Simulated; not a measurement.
All cells: G0W0@PBE, plasmon-pole screening, hard PAW set made for 700 eV; response cutoff 200 eV, empty bands to 200 eV, primitive cells on a 4×4×4 mesh, the pole fitted at a frequency of each cell's own, no spin-orbit coupling. Band edges are those of the mesh. The mesh is coarse, the sums aren't at the basis limit and many cells are compressed or hypothetical, so the values aren't those of the ambient crystals.

(1) Order these cells by the G0W0 gap between the Kohn-Sham band edges, smallest first.
A.
```xyz
3
Lattice="0.0000 2.4656 2.4656 2.4656 0.0000 2.4656 2.4656 2.4656 0.0000" Properties=species:S:1:pos:R:3 pbc="T T T"
Hf    0.0000    0.0000    0.0000
O     1.2328    1.2328    1.2328
O     3.6984    3.6984    3.6984
```
B.
```
CELL_PARAMETERS angstrom
0.00000 3.26000 3.26000
3.26000 0.00000 3.26000
3.26000 3.26000 0.00000
ATOMIC_POSITIONS crystal
K 0.00000 0.00000 0.00000
Br 0.50000 0.50000 0.50000
```
C.
```
Rh Li O
1.0
     1.45715    0.84129    4.56767
    -1.45715    0.84129    4.56767
     0.00000   -1.68257    4.56767
Rh Li O
1 1 2
Direct
  0.00000 0.00000 0.00000
  0.50000 0.50000 0.50000
  0.25000 0.25000 0.25000
  0.75000 0.75000 0.75000
```
D.
```yaml
crystal:
  lattice:
    - [0.00000, 2.63000, 2.63000]
    - [2.63000, 0.00000, 2.63000]
    - [2.63000, 2.63000, 0.00000]
  atoms:
    - { symbol: K, position: [0.00000, 0.00000, 0.00000] }
    - { symbol: F, position: [0.50000, 0.50000, 0.50000] }
```
E.
```
Mg O
1.0
     0.00000    2.03133    2.03133
     2.03133    0.00000    2.03133
     2.03133    2.03133    0.00000
Mg O
1 1
Direct
  0.00000 0.00000 0.00000
  0.50000 0.50000 0.50000
```

## Answers

(1) C (2.86 eV), A (5.38 eV), B (7.07 eV), E (8.60 eV), D (9.89 eV).

Model cells at fixed atoms, which needn't be the relaxed known crystals.
